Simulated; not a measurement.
Theory: DFT PBE, scalar-relativistic, plane waves, PAW. Cutoff 420 eV, Γ-centred meshes of about 0.25 Å⁻¹ or finer for metals and 0.3 Å⁻¹ for insulators (2π included), Gaussian smearing. No spin polarisation.

Relaxed forms of Li₄GeN₂:

Cell 1.

Space group R-3m:H (No. 166). a = 3.567 Å, b = 3.567 Å, c = 19.572 Å, α = 90.00°, β = 90.00°, γ = 120.00°
| atom | site | symmetry | x | y | z |
| --- | --- | --- | --- | --- | --- |
| Li | 6c | 3m | 0.3333 | 0.6667 | 0.8680 |
| Li | 6c | 3m | 0.6667 | 0.3333 | 0.7449 |
| Ge | 3a | -3m | 0.0000 | 0.0000 | 0.0000 |
| N | 6c | 3m | 0.0000 | 0.0000 | 0.9027 |

Cell 2.

Space group Cm (No. 8). a = 10.543 Å, b = 3.232 Å, c = 5.389 Å, α = 90.00°, β = 114.49°, γ = 90.00°
```tsv
atom	site	symmetry	x	y	z
Li	2a	m	0.8536	0.0000	0.6355
Li	2a	m	0.9945	0.0000	0.3855
Li	2a	m	0.9525	0.5000	0.9552
Li	2a	m	0.6343	0.0000	0.7881
Ge	2a	m	0.7853	0.5000	0.1888
N	2a	m	0.8397	0.0000	0.0051
N	2a	m	0.9401	0.5000	0.5418
```

Task: How do gap and energy differ between these forms?

Result: Gaps on the mesh: 1.19 eV for cell 2, none for cell 1. Lowest in energy is cell 2; cell 1 lies 83 meV/atom higher. The lowest form also has the widest gap. Counting Ge or Li atoms around N (for each partner element, those within 1.25 times its shortest distance or 1.15 times the sum of covalent radii, where it is the nearest in units of that sum or under 1.3): cell 1 (R-3m, 10.3 Å³/atom) has N 8; cell 2 (Cm, 11.9 Å³/atom) has N 7.

Gaps are read on each cell's k mesh and can be smaller between its points; Kohn–Sham gaps at this level usually fall short of measured ones, and a small gap can close altogether. With atoms moved at random, cell 2 came back. Cell 1 had no clear such test and can be a saddle point. Some candidate types were left out of the draw beforehand, so a known form may be missing.

Wall time of the runs, where recorded: PBE cell relaxation (2 runs, 7 atoms), 46 to 68 s each on one thread; PBE phonon run, 23 min on 3 threads. They ran on Intel Xeon 6975P-C (Granite Rapids). Launch command of the longest: `dft run input.yaml --threads 3 --pin off --max-ram 7680MiB --backend cpu --events-out ev --progress --plain --runs-dir out`. The times give a sense of scale, and aren't a controlled comparison. The hosts were shared with other jobs. The program was a development build.
